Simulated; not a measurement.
An ordered 8-atom cell of GaBAs₂ on the zincblende lattice (R3m): a single-point calculation (HSE06). The geometry is the r2SCAN minimum.

input.yaml:
```yaml
crystal:
  lattice:
    - [1.8480102437, 1.0669492117, 12.2360823375]
    - [-1.8480102437, 1.0669492117, 12.2360823375]
    - [0.0, -2.1338984233, 12.2360823375]
  atoms:
    - { symbol: B, position: [0.9963561155, -0.0036438845, -0.0036438845] }
    - { symbol: B, position: [0.2555822336, 0.2555822336, 0.2555822336] }
    - { symbol: Ga, position: [0.5047690089, 0.5047690089, 0.5047690089] }
    - { symbol: Ga, position: [0.7458089152, 0.7458089152, 0.7458089152] }
    - { symbol: As, position: [0.3119618946, 0.3119618946, 0.3119618946] }
    - { symbol: As, position: [0.5712625732, 0.5712625732, 0.5712625732] }
    - { symbol: As, position: [0.8115427912, 0.8115427912, 0.8115427912] }
    - { symbol: As, position: [0.0527164678, 0.0527164678, 0.0527164678] }
kpoints:
  mp_grid: { grid: [4, 4, 4] }
  band_path:
    path:
      - [0.0, 0.0, 0.0]
      - [-0.5, -0.5, -0.5]
      - [-0.5, -0.1717355402, -0.8282644598]
      - [-0.1717355402, 0.1717355402, -0.5]
      - [0.0, 0.0, -0.5]
      - [0.0, 0.3358677701, -0.3358677701]
      - [-0.3358677701, 0.0, -0.6641322299]
      - [-0.5, 0.0, -0.5]
    npoints: 1
hamiltonian:
  xc: hse06
scf:
  occupations: { method: fixed }
  n_extra_bands: 6
output:
  forces: true
  stress: true
  eigenvalues: true
  write_density: true
  write_potential: true
  elf: true
  volumetric_format: npy
```

Command: `dft run input.yaml --threads 4 --pin off --max-ram 6451MiB --backend cpu --events-out ev --progress --plain --runs-dir out`. Wall time 7.3 min on 4 threads of AMD EPYC (Zen 3), on a shared host, load about 0.9 per core; peak host memory 3 GiB.

The log, with set-up remarks and timings taken out:
```
scf.n_extra_bands = 6 over 46 filled bands (N_el = 92.0): the run solves 52 bands
Pseudopotential: B, paw, valence charge 3, recommended cutoff 420 eV (normal)
Pseudopotential: Ga, paw, valence charge 13, recommended cutoff 420 eV (normal)
Pseudopotential: As, paw, valence charge 15, recommended cutoff 420 eV (normal)
Functional definition: HSE06
Crystal: 8 atoms, lattice volume = 144.758 Å³
Basis set: ecut = 420 eV, 2831 PW (Γ), FFT grids on a1−a2, a2, −a2+a3
Symmetry: 6 space group operations
Space group: R3m (ITA 160)
k-points: 13 of 64 (time reversal used)
[warm-up without exact exchange]
SCF iter   1: HF=-27301.838055 eV  Δρ=2.52e-3  dr2=2.54e-2
SCF iter   2: HF=-27301.845210 eV  Δρ=2.18e-3  dr2=8.15e-2
SCF iter   3: HF=-27301.834829 eV  Δρ=9.45e-4  dr2=8.96e-3
SCF iter   4: HF=-27301.833766 eV  Δρ=3.77e-4  dr2=3.62e-4
SCF iter   5: HF=-27301.833790 eV  Δρ=1.48e-4  dr2=1.08e-4
SCF iter   6: HF=-27301.833787 eV  Δρ=6.50e-5  dr2=3.82e-5
SCF iter   7: HF=-27301.833784 eV  Δρ=3.55e-5  dr2=1.43e-6
SCF 1 stopped early in 7 iterations: F = -27301.833785 eV  dr2 = 1.43e-6
[exact exchange on]
Exchange kernel: α = 0.2500, screened, ω = 0.2079 Å⁻¹, Wigner–Seitz truncation, v(0) = 1028.0033 eV·Å³, q-mesh 4×4×4
SCF iter   1: HF=-27308.068242 eV  Δρ=1.09e-2  dr2=8.07e-2
preconditioner: auto → none  [insulator: Δε(μ)=0.986 eV  ℏωp=22.3 eV]
SCF iter   2: HF=-27308.011938 eV  Δρ=2.93e-3  dr2=2.28e-2
SCF iter   3: HF=-27308.011590 eV  Δρ=2.05e-3  dr2=2.79e-2
SCF iter   4: HF=-27308.008269 eV  Δρ=1.26e-3  dr2=3.58e-3
SCF iter   5: HF=-27308.037989 eV  Δρ=1.66e-3  dr2=1.63e-3
SCF iter   6: HF=-27308.037480 eV  Δρ=7.37e-4  dr2=3.67e-4
SCF iter   7: HF=-27308.037373 eV  Δρ=2.03e-4  dr2=1.63e-4
SCF iter   8: HF=-27308.037346 eV  Δρ=3.80e-5  dr2=6.76e-5
SCF iter   9: HF=-27308.037875 eV  Δρ=1.41e-4  dr2=2.96e-5
SCF iter  10: HF=-27308.037866 eV  Δρ=1.01e-5  dr2=1.63e-6
SCF 2 stopped early in 10 iterations: F = -27308.037866 eV  dr2 = 1.63e-6
hybrid outer 1: dexx = +3.409e-2 eV, tail = 2.16e-4 eV
SCF iter   1: HF=-27308.038340 eV  Δρ=6.01e-5  dr2=6.20e-6
SCF iter   2: HF=-27308.038347 eV  Δρ=3.51e-5  dr2=1.71e-6
SCF iter   3: HF=-27308.038347 eV  Δρ=1.55e-5  dr2=2.25e-7
SCF iter   4: HF=-27308.038347 eV  Δρ=4.30e-6  dr2=8.70e-8
SCF iter   5: HF=-27308.038347 eV  Δρ=2.03e-6  dr2=3.02e-8
SCF iter   6: HF=-27308.038347 eV  Δρ=5.71e-7  dr2=1.07e-9
SCF iter   7: HF=-27308.038347 eV  Δρ=4.08e-7  dr2=7.05e-10
SCF 3 converged in 7 iterations: F = -27308.038347 eV  dr2 = 7.05e-10
hybrid outer 2: dexx = +3.608e-6 eV, tail = 1.06e-7 eV, Δε = 3.42e-3 eV, ΔF = 8.22e-3 eV/Å
SCF iter   1: HF=-27308.038346 eV  Δρ=2.43e-6  dr2=8.08e-9
SCF iter   2: HF=-27308.038346 eV  Δρ=3.38e-7  dr2=4.59e-10
SCF 4 converged in 2 iterations: F = -27308.038346 eV  dr2 = 4.59e-10
hybrid outer 3: dexx = +1.747e-9 eV, tail = 1.41e-9 eV, Δε = 7.23e-5 eV, ΔF = 6.30e-5 eV/Å
hybrid SCF converged: 3 outer / 19 inner (+7 warm-up)
Free energy (F): -27308.038346 eV
Fermi energy:    9.524601 eV
--- Per-component energies (eV) ---
  E_band       = -1282.187877
  E_kinetic    = 732.191057
  E_local      = -11719.310887
  E_nonlocal   = -1808.246408
  E_hartree    = 6091.108702
  E_xc         = -418.509009
  E_vxc        = -408.267793
  E_exx        = -351.548622
  E_paw        = -11229.408340
  E_vpaw       = 442.327450
  E_ewald      = -8601.473033
  E_core_change = -2.841596
--- Forces (eV/Å), atoms counted from 1 ---
  atom   1  B       0.00000      0.00000    -0.08098
  atom   2  B       0.00000      0.00000    -0.03996
  atom   3  Ga      0.00000      0.00000      0.01800
  atom   4  Ga      0.00000      0.00000    -0.01514
  atom   5  As      0.00000      0.00000      0.04671
  atom   6  As      0.00000      0.00000      0.19417
  atom   7  As      0.00000      0.00000      0.00002
  atom   8  As      0.00000      0.00000    -0.12282
--- Stress (GPa, compression-positive) ---
        0.543992       0.000000       0.000000
        0.000000       0.543992       0.000000
        0.000000       0.000000      -0.567670
  P = ⅓ Tr σ = 0.1734 GPa (1.734 kbar)
```

Levels at the listed points, from bands.tsv (eV from the Fermi energy, bands near the gap, counted from 0):
```tsv
# k_distance	band_41	band_42	band_43	band_44	band_45	band_46	band_47	band_48	band_49
# fermi_ev = 9.524601
# [0, 0, 0] at k_distance = 0.000000
# [-0.5, -0.5, -0.5] at k_distance = 0.256748
# [-0.5, -0.1717355402, -0.8282644598] at k_distance = 1.372839
# [-0.1717355402, 0.1717355402, -0.5] at k_distance = 1.546587
# [0, 0, -0.5] at k_distance = 2.130484
# [0, 0.3358677701, -0.3358677701] at k_distance = 2.707881
# [-0.3358677701, 0, -0.6641322299] at k_distance = 2.879696
# [-0.5, 0, -0.5] at k_distance = 3.437741
# levels_relative_to = fermi_ev
0.000	-0.882	-0.734	-0.734	0.000	0.000	0.963	1.454	2.595	3.231
0.257	-1.847	-0.601	-0.601	-0.138	-0.138	0.954	1.591	3.147	3.369
1.373	-5.029	-3.842	-3.746	-3.493	-3.168	2.319	2.562	3.307	3.942
1.547	-5.029	-3.842	-3.746	-3.493	-3.168	2.319	2.562	3.307	3.942
2.130	-3.582	-3.550	-3.268	-2.432	-1.888	1.213	1.954	2.447	2.643
2.708	-5.022	-3.919	-3.658	-3.543	-3.131	2.224	2.889	2.923	4.323
2.880	-5.022	-3.919	-3.658	-3.543	-3.131	2.224	2.889	2.923	4.323
3.438	-4.108	-3.438	-2.694	-2.285	-1.699	1.210	1.353	1.548	2.475
```
In order the rows are Γ, T, H₂, H₀, L, S₀, S₂, F.

Planar averages along the third cell vector, from rho_z.tsv and v_z.tsv (valence density with its augmentation; electrostatic potential energy of an electron, of which only differences have a meaning):
```
z (Å)  ρ (e/Å³)  v_es (eV)
 0.00     0.536       6.63
 0.50     0.573       6.84
 0.99     0.559       6.94
 1.49     0.498       6.93
 1.99     0.442       6.85
 2.48     0.437       6.75
 2.98     0.487       6.65
 3.48     0.553       6.55
 3.97     0.585       6.50
 4.47     0.574       6.47
 4.97     0.576       6.47
 5.47     0.652       6.47
 6.46     0.864       6.31
 6.96     0.836       6.19
 7.45     0.744       6.11
 7.95     0.683       6.07
 8.45     0.715       6.11
 8.94     0.815       6.25
 9.44     0.877       6.42
 9.94     0.830       6.52
10.43     0.705       6.49
10.93     0.575       6.40
11.43     0.497       6.35
11.92     0.492       6.42
```

With HSE06 the valence top lies at Γ and the conduction bottom at T, 0.95 eV higher; the smallest vertical gap, at Γ, is 0.96 eV. Least and direct gap differ so little that the kind isn't settled. Edges are sought over the mesh and the listed points. The mean pressure at these positions is +0.2 GPa, compression counted positive. (The program warns that its thresholds are loose for a hybrid's stress.) The largest force is 0.19 eV/Å.

These are computed values for a spin-unpolarised cell that may be hypothetical; none is a measurement.

Spin-orbit coupling is left out.
